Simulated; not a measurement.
Level of theory: DFT PBE, scalar-relativistic, plane waves, PAW. The screen uses 420 eV, coarse Γ-centred meshes (up to 0.6 Å⁻¹ on the start cell), Gaussian smearing of 0.2 eV, tolerances of 0.08 eV/Å and 0.8 GPa and 16 steps at most, with the symmetry of each start kept. No spin polarisation. Energies are free energies per atom, good to about 0.1 eV/atom between metallic cells, end volumes are rough, and groups of ends are read at 0.1 Å.

Two trial cells of Zn2Cd3Se, not yet relaxed:

A.

```yaml
crystal:
  lattice:
    - [4.34860, 0.00000, 0.00000]
    - [0.00000, 4.34860, 0.00000]
    - [0.00000, 0.00000, 6.91302]
  atoms:
    - { symbol: Zn, position: [0.00000, 0.00000, 0.66374] }
    - { symbol: Zn, position: [0.00000, 0.00000, 0.33626] }
    - { symbol: Cd, position: [0.00000, 0.50000, 0.50000] }
    - { symbol: Cd, position: [0.50000, 0.00000, 0.50000] }
    - { symbol: Cd, position: [0.00000, 0.00000, 0.00000] }
    - { symbol: Se, position: [0.50000, 0.50000, 0.50000] }
```

B.

```yaml
crystal:
  lattice:
    - [4.15000, 0.00000, 0.00000]
    - [0.00000, 4.15000, 0.00000]
    - [0.00000, 0.00000, 7.18000]
  atoms:
    - { symbol: Zn, position: [0.50000, 0.00000, 0.80000] }
    - { symbol: Zn, position: [0.00000, 0.50000, 0.20000] }
    - { symbol: Cd, position: [0.00000, 0.50000, 0.72000] }
    - { symbol: Cd, position: [0.50000, 0.50000, 0.50000] }
    - { symbol: Cd, position: [0.50000, 0.00000, 0.28000] }
    - { symbol: Se, position: [0.00000, 0.00000, 0.00000] }
```

**Question.** Which is lower as given, and which after relaxing?

**Answer.** As given, B is lower by 1.73 eV/atom. Relaxed, B is lower by 0.23 eV/atom, so the order holds. A goes from P4/mmm at 21.8 Å³/atom to P4/mmm at 39.9 Å³/atom and gains 1.71 eV/atom. B goes from P-4m2 at 20.6 Å³/atom to P-4m2 at 23.8 Å³/atom and gains 0.21 eV/atom. The closest pair in A goes from Cd–Se at 2.17 Å to Zn–Zn at 2.59 Å. The closest pair in B goes from Zn–Se at 2.52 Å to Zn–Cd at 2.73 Å. At the end: counting Cd or Zn atoms around Se (for each partner element, those within 1.25 times its shortest distance or 1.15 times the sum of covalent radii, where it is the nearest in units of that sum or under 1.3; a plus sign parts groups by distance over the sum of covalent radii), A has Se 4 and B has Se 4+4.

Cost: of two of the runs behind this (PBE cell relaxation; inputs of 6 atoms), the shorter took 55 s of wall time and the longer 66 s, on one thread of AMD EPYC 7R43 (Zen 3). Launch command: `dft run input.yaml --threads 1 --pin off --max-ram 2560MiB --backend cpu --events-out ev --progress --plain --runs-dir out`. The hosts were shared, so the times are rough. The program was a development build.
